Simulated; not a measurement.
The calculation used DFT PBE, scalar-relativistic, plane waves, PAW. All cells share a 420 eV cutoff and Γ-centred k meshes spaced at most about 0.3 Å⁻¹ (about 0.25 or finer for metals, 2π included). No spin polarisation.

Each guess is relaxed in cell and atoms at zero pressure, on a coarse mesh first where it starts far from rest and then on a converged one. The steps can't lower the symmetry of the start, but it can rise. Energies are static (0 K, no zero-point motion).

Two unrelaxed guesses for Ta₃H:

Guess 1.

```
Ta H
1.0
     0.00000    3.38207    3.38207
     3.38207    0.00000    3.38207
     3.38207    3.38207    0.00000
Ta H
3 1
Direct
  0.25000 0.25000 0.25000
  0.75000 0.75000 0.75000
  0.50000 0.50000 0.50000
  0.00000 0.00000 0.00000
```

Guess 2.

```
Ta H
1.0
    -2.37000    2.37000    2.37000
     2.37000   -2.37000    2.37000
     2.37000    2.37000   -2.37000
Ta H
3 1
Cartesian
  0.0000 0.0000 2.3700
  0.0000 2.3700 0.0000
  2.3700 0.0000 0.0000
  0.0000 0.0000 0.0000
```

Question: Where do they end, and which end is lower?

Answer: Guess 1 ends lower, by 297 meV/atom. Guess 1: Fm-3m at 19.3 Å³/atom → Fm-3m (BiF3 (D0_3) type) at 16.1 Å³/atom; Guess 2: Im-3m at 13.3 Å³/atom → Im-3m at 17.1 Å³/atom. Counting Ta atoms around H (those within 1.25 times the shortest such distance or 1.15 times the sum of covalent radii, 1.27 where that leaves under three; a plus sign parts nearer from farther groups), the end of guess 1 has H 8+6 and the end of guess 2 has H 6. End of guess 1. Conventional cell: a = 6.360 Å. Ta on a site of symmetry -43m is surrounded by 4 H at 2.75 Å, 4 Ta at 2.75 Å and 6 Ta at 3.18 Å; Ta on a site of symmetry m-3m is surrounded by 8 Ta at 2.75 Å and 6 H at 3.18 Å; H is surrounded by 8 Ta at 2.75 Å and 6 Ta at 3.18 Å. End of guess 2. Conventional cell: a = 5.148 Å. Around Ta lie 2 H at 2.57 Å, 4 Ta at 2.57 Å, 4 H at 3.64 Å and 8 Ta at 3.64 Å; H is surrounded by 6 Ta at 2.57 Å.

Ends held by symmetry can be saddle points. Neither end is the lowest form computed: that has space group P4/mmm (No. 123) and lies 0.55 eV/atom below the better end. Even the lowest of the cells shown lies +0.93 eV/atom against the elements. Spin–orbit coupling, which can matter for Ta, is left out. With hydrogen, zero-point motion can shift such differences by 10 meV/atom or more. Some types were kept out of the candidates beforehand, so the set may lack a known form.
